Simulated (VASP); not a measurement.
# MgZnO2 (R3m) in VASP: single point with r2SCAN

Aim: the single point of MgZnO2 with r2SCAN.

Everything below comes from runs of VASP 6.6.1. Logs are shortened: lines on timing, memory, paths and dates and some standing lists are left out, and cuts for length are marked.

## (1) The crystal as given

The structure is trigonal, space group R3m (No. 160). Conventional cell: a = 3.228 Å, b = 3.228 Å, c = 15.709 Å, α = 90.00°, β = 90.00°, γ = 120.00°. Mg (site symmetry 3m) has 4 O at 1.96 to 1.97 Å as nearest neighbours. Zn (site symmetry 3m) is surrounded by 4 O at 1.97 to 1.98 Å. Around O (site symmetry 3m) lie 3 Mg at 1.96 Å and 1 Zn at 1.97 Å. Around O (site symmetry 3m) lie 1 Mg at 1.97 Å and 3 Zn at 1.98 Å.

The cell was built by a generator and needn't be a form met in nature.

## (2) Single point, r2SCAN

POSCAR reads:

```
MgZnO2
1.0
    1.6137571176      0.9317031063      5.2363915757
   -1.6137571176      0.9317031063      5.2363915757
    0.0000000000     -1.8634062125      5.2363915757
Mg Zn O
1 1 2
Direct
    1.0012440451      0.0012440451      0.0012440451
    0.4992153593      0.4992153593      0.4992153593
    0.3738385717      0.3738385717      0.3738385717
    0.8757020238      0.8757020238      0.8757020238
```

INCAR.step1 reads:

```
SYSTEM = MgZnO2
  PREC = Accurate
  ENCUT = 520
  ISMEAR = 0
  SIGMA = 0.01
  LREAL = .FALSE.
  LASPH = .TRUE.
  NELM = 100
  NBANDS = 21
  GGA = PE
  ALGO = Normal
  EDIFF = 1E-4
  LWAVE = .TRUE.
  LCHARG = .FALSE.
```

INCAR.step2 reads:

```
SYSTEM = MgZnO2
  PREC = Accurate
  ENCUT = 520
  EDIFF = 1E-6
  ISMEAR = 0
  SIGMA = 0.01
  LREAL = .FALSE.
  LASPH = .TRUE.
  NELM = 100
  ALGO = Normal
  ISIF = 2
  LWAVE = .FALSE.
  LCHARG = .TRUE.
  METAGGA = R2SCAN
  LMIXTAU = .TRUE.
  LELF = .TRUE.
  LVHAR = .TRUE.
  NBANDS = 21
  ISTART = 1
```

KPOINTS reads:

```
Automatic mesh
0
G
  6 6 6
  0 0 0
```

Potentials or basis: VASP PAW PBE potentials, release 64 (Mg, Zn, O).

Launch:

```console
$ cat potpaw_PBE.64/Mg/POTCAR potpaw_PBE.64/Zn/POTCAR potpaw_PBE.64/O/POTCAR > POTCAR
$ cp INCAR.step1 INCAR
$ mpirun -np 1 vasp_std > vasp.out
$ cp INCAR.step2 INCAR
$ mpirun -np 1 vasp_std > vasp.out
```

OUTCAR:

```text
SYSTEM = MgZnO2
   PREC = Accurate
   ENCUT = 520
   EDIFF = 1E-6
   ISMEAR = 0
   LREAL = .FALSE.
   LASPH = .TRUE.
   NELM = 100
   ISIF = 2
   METAGGA = R2SCAN
   ISTART = 1

 ion  position               nearest neighbor table
   1  0.001  0.001  0.001-   3 1.96   3 1.96   3 1.96   4 1.97   2 3.19   2 3.19   2 3.19   2 3.24
                             2 3.24   2 3.24
   2  0.499  0.499  0.499-   3 1.97   4 1.98   4 1.98   4 1.98   1 3.19   1 3.19   1 3.19   1 3.24
                             1 3.24   1 3.24
   3  0.374  0.374  0.374-   1 1.96   1 1.96   1 1.96   2 1.97
   4  0.876  0.876  0.876-   1 1.97   2 1.98   2 1.98   2 1.98

  LATTYP: Found a trigonal (rhomboedric) cell.
 ALAT       =     5.5580643615
 COS(alpha) =     0.8313993696

  Lattice vectors:

 A1 = (   1.6137571176,   0.9317031063,   5.2363915757)
 A2 = (  -1.6137571176,   0.9317031063,   5.2363915757)
 A3 = (   0.0000000000,  -1.8634062125,   5.2363915757)

Analysis of symmetry for initial positions (statically):
=====================================================================
 Subroutine PRICEL returns:
 Original cell was already a primitive cell.

 Routine SETGRP: Setting up the symmetry group for a
 trigonal (rhombohedral) supercell.

 Subroutine GETGRP returns: Found  6 space group operations
 (whereof  6 operations were pure point group operations)
 out of a pool of 12 trial point group operations.

The static configuration has the point symmetry C_3v.

Analysis of symmetry for dynamics (positions and initial velocities):
=====================================================================
 Subroutine PRICEL returns:
 Original cell was already a primitive cell.

 Routine SETGRP: Setting up the symmetry group for a
 trigonal (rhombohedral) supercell.

 Subroutine GETGRP returns: Found  6 space group operations
 (whereof  6 operations were pure point group operations)
 out of a pool of 12 trial point group operations.

The dynamic configuration has the point symmetry C_3v.

 Subroutine INISYM returns: Found  6 space group operations
 (whereof  6 operations are pure point group operations),
 and found     1 'primitive' translations

----------------------------------------------------------------------------------------

                                     Primitive cell

  volume of cell :      47.2388

  direct lattice vectors                    reciprocal lattice vectors
     1.613757118  0.931703106  5.236391576     0.309835969  0.178883880  0.063657068
    -1.613757118  0.931703106  5.236391576    -0.309835969  0.178883880  0.063657068
     0.000000000 -1.863406212  5.236391576     0.000000000 -0.357767760  0.063657068

  length of vectors
     5.558064362  5.558064362  5.558064362     0.363386836  0.363386836  0.363386836

  position of ions in fractional coordinates (direct lattice)
     0.001244045  0.001244045  0.001244045
     0.499215359  0.499215359  0.499215359
     0.373838572  0.373838572  0.373838572
     0.875702024  0.875702024  0.875702024

  ion indices of the primitive-cell ions
   primitive index   ion index
                 1           1
                 2           2
                 3           3
                 4           4

----------------------------------------------------------------------------------------

 KPOINTS: Automatic mesh

Automatic generation of k-mesh.
 Grid dimensions read from file:
 generate k-points for:    6    6    6

 Generating k-lattice:

  Cartesian coordinates                     Fractional coordinates (reciprocal lattice)
     0.051639328  0.029813980  0.010609511     0.166666667 -0.000000000  0.000000000
    -0.051639328  0.029813980  0.010609511    -0.000000000  0.166666667  0.000000000
     0.000000000 -0.059627960  0.010609511     0.000000000  0.000000000  0.166666667

  Length of vectors
     0.060564473  0.060564473  0.060564473

  Shift w.r.t. Gamma in fractional coordinates (k-lattice)
     0.000000000  0.000000000  0.000000000

 Subroutine IBZKPT returns following result:
 ===========================================

 Found     32 irreducible k-points:

 Following reciprocal coordinates:
            Coordinates               Weight
  0.000000  0.000000  0.000000      1.000000
  0.166667  0.000000 -0.000000      6.000000
  0.333333  0.000000  0.000000      6.000000
  0.500000  0.000000  0.000000      3.000000
  0.166667  0.166667 -0.000000      6.000000
  0.333333  0.166667  0.000000     12.000000
[... 16 lines left out ...]
  0.500000  0.500000  0.166667      6.000000
 -0.333333  0.500000  0.166667     12.000000
 [... further k-points ...]
   k-points           NKPTS =     32   k-points in BZ     NKDIM =     32   number of bands    NBANDS=     21
   number of dos      NEDOS =    301   number of ions     NIONS =      4
   total plane-waves  NPLWV =  74088
   dimension x,y,z NGX =    42 NGY =   42 NGZ =   42
   dimension x,y,z NGXF=    84 NGYF=   84 NGZF=   84
   ions per type =               1   1   2
   NGX,Y,Z   is equivalent  to a cutoff of  12.56, 12.56, 12.56 a.u.
   NGXF,Y,Z  is equivalent  to a cutoff of  25.13, 25.13, 25.13 a.u.
 SYSTEM =  MgZnO2
   PREC   = accura    normal or accurate (medium, high low for compatibility)
   ISTART =      1    job   : 0-new  1-cont  2-samecut
   ICHARG =      0    charge: 1-file 2-atom 10-const
   ISPIN  =      1    spin polarized calculation?
   LNONCOLLINEAR =      F non collinear calculations
   LSORBIT =      F    spin-orbit coupling
   LASPH  =      T    aspherical Exc in radial PAW
   ENCUT  =  520.0 eV  38.22 Ry    6.18 a.u.  10.33 10.33 10.33*2*pi/ulx,y,z
   NELM   =    100;   NELMIN=  2; NELMDL=  0     # of ELM steps
   EDIFF  = 0.1E-05   stopping-criterion for ELM
   LREAL  =      F    real-space projection
   EDIFFG = 0.1E-04   stopping-criterion for IOM
   NSW    =      0    number of steps for IOM
   IBRION =     -1    ionic relax: 0-MD 1-quasi-New 2-CG
   NFREE  =      0    steps in history (QN), initial steepest desc. (CG)
   ISIF   =      2    stress and relaxation
   ISYM   =      2    0-nonsym 1-usesym 2-fastsym
   POTIM  = 0.5000    time-step for ionic-motion
   TEBEG  =    0.0;   TEEND  =   0.0 temperature during run
   PSTRESS=    0.0 pullay stress
   NELECT =      26.0000    total number of electrons
   NUPDOWN=      -1.0000    fix difference up-down
   EMIN   =  10.00;   EMAX   =-10.00  energy-range for DOS
   EFERMI =   0.00;   METHOD = LEGACY
   ISMEAR =     0;   SIGMA  =   0.01  broadening in eV -4-tet -1-fermi 0-gaus
   EFERMI_NEDOS =   21; number of points for ismear=-14 and -15
   IALGO  =     38    algorithm
   IMIX   =      4    mixing-type and parameters
     AMIX     =   0.40;   BMIX     =  1.00
     AMIX_MAG =   1.60;   BMIX_MAG =  1.00
  volume/ion in A,a.u.               =      11.81        79.70
  Fermi-wavevector in a.u.,A,eV,Ry     =   1.341630  2.535314 24.490111  1.799972
  Thomas-Fermi vector in A             =   2.469849
   LORBIT       =      0    0 simple, 1 ext, 2 COOP (PROOUT), +10 PAW based schemes
   METAGGA = R2SCAN    functional components
   LHFCALC =     F    Hartree Fock is set to
   AEXX    =    0.0000 exact exchange contribution
   IVDW    =     0    specifies the selected vdW correction
   LEPSILON=     F    determine dielectric tensor
   LRPA    =     F    only Hartree local field effects (RPA)
 non-spin polarized calculation
 Gauss-broadening in eV      SIGMA  =   0.01
  energy-cutoff  :      520.00
  volume of cell :       47.24
 maximum number of plane-waves:      1290
 NGX is ok and might be reduce to    42
   NGX = 21   NGY = 21   NGZ = 21

 number of electron      26.0000004 magnetization

 Free energy of the ion-electron system (eV)
  ---------------------------------------------------
  ext. energy  EPLUGINS =         0.00000000
  ---------------------------------------------------
  free energy    TOTEN  =       -34.03550250 eV

  energy without entropy =      -34.03550250  energy(sigma->0) =      -34.03550250

 E-fermi :   1.1591     XC(G=0): -10.9561

 val. band max:        1.0417008202   @ k =   0.0000   0.0000   0.0000
 cond. band min:       3.2489175363   @ k =   0.0000   0.0000   0.0000
 fundamental gap:      2.2072167161
 Fermi energy:         1.1590816419

 k-point     1 :       0.0000    0.0000    0.0000
  band No.  band energies     occupation
      1     -17.3685      2.00000
      2     -16.6347      2.00000
      3      -4.2623      2.00000
      4      -4.2623      2.00000
      5      -4.0211      2.00000
      6      -3.5301      2.00000
[... 13 lines left out ...]
     20      17.0296      0.00000
     21      17.0296      0.00000

 k-point     2 :       0.1667    0.0000   -0.0000
  band No.  band energies     occupation
      1     -17.2256      2.00000
      2     -16.5760      2.00000
      3      -4.3347      2.00000
      4      -4.1612      2.00000
      5      -3.8942      2.00000
      6      -3.5001      2.00000
[... 13 lines left out ...]
     20      16.7104      0.00000
     21      17.0837      0.00000

 k-point     3 :       0.3333    0.0000    0.0000
  band No.  band energies     occupation
      1     -16.9064      2.00000
      2     -16.4753      2.00000
      3      -4.4039      2.00000
      4      -3.9694      2.00000
      5      -3.6749      2.00000
      6      -3.5546      2.00000
[... 13 lines left out ...]
     20      15.6980      0.00000
     21      16.9942      0.00000
[... 457 lines left out ...]
 k-point    23 :       0.5000    0.5000    0.1667
  band No.  band energies     occupation
      1     -16.8524      2.00000
      2     -16.5285      2.00000
      3      -4.4730      2.00000
      4      -3.9937      2.00000
      5      -3.9583      2.00000
      6      -3.5467      2.00000
[... 13 lines left out ...]
     20      15.5652      0.00000
     21      17.1888      0.00000

 k-point    24 :      -0.3333    0.5000    0.1667
  band No.  band energies     occupation
      1     -16.7201      2.00000
      2     -16.4406      2.00000
      3      -4.3002      2.00000
      4      -3.9100      2.00000
      5      -3.7896      2.00000
      6      -3.5574      2.00000
[... 13 lines left out ...]
     20      15.8729      0.00000
     21      16.8992      0.00000

 [... further k-points ...]
[... 5 lines left out ...]
  --------------------------------------------------------------------------------------
  -------------------------------------------------------------------------------------
  Total        0.0570017      0.0570017      0.0638972      0.0000000      0.0000000      0.0000000
  in kB        1.9332992      1.9332992      2.1671723      0.0000000      0.0000000      0.0000000
  external PRESSURE =       2.0112569 kB  Pullay stress =       0.0000000 kB

 VOLUME and BASIS-vectors are now :
 -----------------------------------------------------------------------------
  energy-cutoff  :      520.00
  volume of cell :       47.24
      direct lattice vectors                 reciprocal lattice vectors
     1.613757118  0.931703106  5.236391576     0.309835969  0.178883880  0.063657068
    -1.613757118  0.931703106  5.236391576    -0.309835969  0.178883880  0.063657068
     0.000000000 -1.863406212  5.236391576     0.000000000 -0.357767760  0.063657068

 POSITION                                       TOTAL-FORCE (eV/Angst)
 -----------------------------------------------------------------------------------
      0.00000      0.00000      0.01954         0.000000      0.000000      0.001248
      0.00000      0.00000      7.84226         0.000000     -0.000000     -0.010056
      0.00000      0.00000      5.87270         0.000000     -0.000000     -0.074521
      0.00000      0.00000     13.75656         0.000000      0.000000      0.083329
 -----------------------------------------------------------------------------------
    total drift:                               -0.000000     -0.000000     -0.027107

  FREE ENERGIE OF THE ION-ELECTRON SYSTEM (eV)
  ---------------------------------------------------
  free  energy   TOTEN  =       -34.0355024989 eV

  energy  without entropy=      -34.0355024989  energy(sigma->0) =      -34.03550250
```

Run time: 6.9 min. Hardware: 1 thread of Intel Xeon Platinum 8375C at 2.90GHz (Ice Lake), shared host; peak memory 0.29 GiB.

What came out:

| Property | Result |
| --- | --- |
| Free energy | -34.0355 eV |
| Pressure | 0.2 GPa |
| Largest force | 0.083 eV/Å |
| Band gap on the k mesh | 2.21 eV, direct |

Forces on the atoms (eV/Å):
```
Mg   0.000  0.000  0.001
Zn   0.000  0.000 -0.010
O    0.000  0.000 -0.075
O    0.000  0.000  0.083
```

Levels at points of the mesh, in eV from the valence-band top:
```csv
k point,band 9,band 10,band 11,band 12,band 13,band 14,band 15,band 16,band 17,band 18
"(0.00, 0.00, 0.00)",-1.35,-1.35,-0.28,0.00,0.00,2.21,7.72,9.17,13.99,13.99
"(0.50, 0.00, 0.00)",-3.00,-2.27,-1.81,-1.59,-1.03,7.17,7.36,9.57,10.95,11.93
"(0.50, 0.50, 0.00)",-3.01,-2.04,-1.94,-0.85,-0.79,5.97,7.25,8.93,11.72,12.56
"(0.50, 0.50, 0.50)",-1.45,-1.34,-1.34,-0.04,-0.04,4.26,5.43,12.25,12.40,14.74
```

Caveat: the PAW data sets were made with another functional, which shifts forces and pressure a little. r2SCAN opens gaps a little over a GGA but as a rule still falls short of measured ones.
